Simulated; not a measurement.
Fe started on a Ga site in zincblende GaN, 64 atoms, charge +1

All numbers come from an electronic-structure code (PAW, plane waves, no spin–orbit coupling) at the single k point (¼, ¼, ¼) without its symmetry partners. The atoms were relaxed with PBEsol in a fixed cell; other functionals are single points on those atoms unless said otherwise. The valence top and gap of the host come from its small cell on a dense mesh, with the band extrema sought between the mesh points, lined up by the mean potential, PBEsol gap 1.70 eV, HSE06 gap 3.00 eV. The charge correction uses an assumed dielectric constant of 9.7.

Relaxed structure:

```yaml
crystal:
  lattice:
    - [8.99624, 0.00000, 0.00000]
    - [0.00000, 8.99624, 0.00000]
    - [0.00000, 0.00000, 8.99624]
  atoms:
    - { symbol: Ga, position: [0.00031, 0.99968, 0.99957] }
    - { symbol: Ga, position: [0.00003, 0.99950, 0.49984] }
    - { symbol: Ga, position: [0.00007, 0.49992, 0.99935] }
    - { symbol: Ga, position: [0.00035, 0.49967, 0.49960] }
    - { symbol: Ga, position: [0.50053, 0.99950, 0.99934] }
    - { symbol: Ga, position: [0.50033, 0.99975, 0.49964] }
    - { symbol: Ga, position: [0.50031, 0.49969, 0.99960] }
    - { symbol: Ga, position: [0.25034, 0.24975, 0.99945] }
    - { symbol: Ga, position: [0.25032, 0.24973, 0.49735] }
    - { symbol: Ga, position: [0.25027, 0.74960, 0.99975] }
    - { symbol: Ga, position: [0.25066, 0.74940, 0.50205] }
    - { symbol: Ga, position: [0.75027, 0.24968, 0.99970] }
    - { symbol: Ga, position: [0.74999, 0.25015, 0.50201] }
    - { symbol: Ga, position: [0.75029, 0.74962, 0.99919] }
    - { symbol: Ga, position: [0.74976, 0.74912, 0.49723] }
    - { symbol: Ga, position: [0.25033, 0.99957, 0.24962] }
    - { symbol: Ga, position: [0.25026, 0.99988, 0.74954] }
    - { symbol: Ga, position: [0.25034, 0.49750, 0.24969] }
    - { symbol: Ga, position: [0.25071, 0.50218, 0.74930] }
    - { symbol: Ga, position: [0.75023, 0.99989, 0.24955] }
    - { symbol: Ga, position: [0.75031, 0.99934, 0.74956] }
    - { symbol: Ga, position: [0.74997, 0.50211, 0.25001] }
    - { symbol: Ga, position: [0.74975, 0.49732, 0.74896] }
    - { symbol: Ga, position: [0.00019, 0.24977, 0.24962] }
    - { symbol: Ga, position: [0.00045, 0.24971, 0.74952] }
    - { symbol: Ga, position: [0.00045, 0.74963, 0.24959] }
    - { symbol: Ga, position: [0.99991, 0.74964, 0.74956] }
    - { symbol: Ga, position: [0.49804, 0.24973, 0.24956] }
    - { symbol: Ga, position: [0.50273, 0.25017, 0.74926] }
    - { symbol: Ga, position: [0.50276, 0.74938, 0.25005] }
    - { symbol: Ga, position: [0.49795, 0.74910, 0.74898] }
    - { symbol: Fe, position: [0.49964, 0.49897, 0.49886] }
    - { symbol: N, position: [0.12542, 0.12478, 0.12465] }
    - { symbol: N, position: [0.12636, 0.12578, 0.62420] }
    - { symbol: N, position: [0.12636, 0.62430, 0.12561] }
    - { symbol: N, position: [0.12516, 0.62453, 0.62443] }
    - { symbol: N, position: [0.62498, 0.12580, 0.12564] }
    - { symbol: N, position: [0.62520, 0.12455, 0.62446] }
    - { symbol: N, position: [0.62517, 0.62452, 0.12441] }
    - { symbol: N, position: [0.61721, 0.61656, 0.61645] }
    - { symbol: N, position: [0.37540, 0.37482, 0.12446] }
    - { symbol: N, position: [0.38276, 0.38212, 0.61712] }
    - { symbol: N, position: [0.37570, 0.87348, 0.12576] }
    - { symbol: N, position: [0.37545, 0.87488, 0.62448] }
    - { symbol: N, position: [0.87408, 0.37507, 0.12576] }
    - { symbol: N, position: [0.87555, 0.37477, 0.62446] }
    - { symbol: N, position: [0.87518, 0.87453, 0.12460] }
    - { symbol: N, position: [0.87387, 0.87319, 0.62417] }
    - { symbol: N, position: [0.37543, 0.12456, 0.37470] }
    - { symbol: N, position: [0.37567, 0.12592, 0.87335] }
    - { symbol: N, position: [0.38273, 0.61729, 0.38200] }
    - { symbol: N, position: [0.37546, 0.62455, 0.87479] }
    - { symbol: N, position: [0.87410, 0.12589, 0.37493] }
    - { symbol: N, position: [0.87519, 0.12471, 0.87445] }
    - { symbol: N, position: [0.87553, 0.62456, 0.37470] }
    - { symbol: N, position: [0.87380, 0.62421, 0.87306] }
    - { symbol: N, position: [0.12520, 0.37478, 0.37469] }
    - { symbol: N, position: [0.12654, 0.37505, 0.87330] }
    - { symbol: N, position: [0.12649, 0.87344, 0.37494] }
    - { symbol: N, position: [0.12534, 0.87452, 0.87444] }
    - { symbol: N, position: [0.61791, 0.38210, 0.38199] }
    - { symbol: N, position: [0.62523, 0.37482, 0.87477] }
    - { symbol: N, position: [0.62520, 0.87491, 0.37473] }
    - { symbol: N, position: [0.62489, 0.87319, 0.87308] }
```

Chemical potentials μ are those of reference phases of the elements at zero temperature by the same functional (the usual solids, diamond for C, grey Sn, and the molecules H2, N2, O2, F2, Cl2, Br2 and S8).

```csv
functional,E(defect) − E(host) − Σ nμ + q·E_VBM (eV),monopole (eV),alignment (eV),formation energy at E_F = VBM (eV),moment (μB),"wall time, shared host"
PBEsol,1.65,0.23,0.00,1.88,0 (no spin),28 s on NVIDIA H100 (relaxation)
HSE06,1.39,0.23,0.02,1.64,0 (no spin),70 s on NVIDIA H100
```

Question: How does the monopole term follow by hand for this cubic cell?

Answer: q²·α·e²/(4πε₀)/(2εL) with the Madelung constant α = 2.837 and e²/4πε₀ = 14.40 eV·Å: 1 × 2.837 × 14.40 / (2 × 9.7 × 8.996) = 0.23 eV.

HSE06 one-electron levels near the gap (the ten most localised at most), from the host's valence top, not corrected for the charge's images:

| level (eV) | spin | filling | atoms sharing it | element of the atom with most weight |
| --- | --- | --- | --- | --- |
| -0.21 | both | 2.00 | 31.1 | spread |
| -0.21 | both | 2.00 | 31.2 | spread |
| 2.93 | both | 0.00 | 3.3 | Fe |
| 3.04 | both | 0.00 | 3.0 | Fe |
| 3.05 | both | 0.00 | 3.0 | Fe |

All elements are taken at their own reference at once; growth conditions shift these energies, within the limits that competing phases set.

The runs had no spin; a d shell or close levels can favour a state with a moment.

One k point and a cell of this size can leave errors of several tenths of an eV in such numbers.
